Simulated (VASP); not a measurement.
## ZnSiP₂ (II-IV-V2 ordering on zincblende lattice): gaps by functional in VASP

```yaml
crystal:
  lattice:
    - [1.89249, 1.09263, 6.16474]
    - [-1.89249, 1.09263, 6.16474]
    - [0.00000, -2.18526, 6.16474]
  atoms:
    - { symbol: Zn, position: [0.00673, 0.00673, 0.00673] }
    - { symbol: Si, position: [0.49240, 0.49240, 0.49240] }
    - { symbol: P, position: [0.37532, 0.37532, 0.37532] }
    - { symbol: P, position: [0.87556, 0.87556, 0.87556] }
```

All runs share this cell. Band v is the last that the valence electrons fill when counted band by band, and c is the next. A negative gap between them is a band overlap, as in a metal.

```tsv
level	gap (eV)	least direct gap (eV)	pressure (GPa)
PBE	-0.30	0.00	2.0
LDA	-0.36	0.00	-2.8
PBEsol	-0.35	0.00	-0.8
```

Run times: 3 timed runs behind this (inputs of 4 atoms) took 3.6 to 4.6 min of wall time each, on one MPI rank of Intel Xeon Platinum 8488C. The hosts were shared with other jobs, which can slow a run.
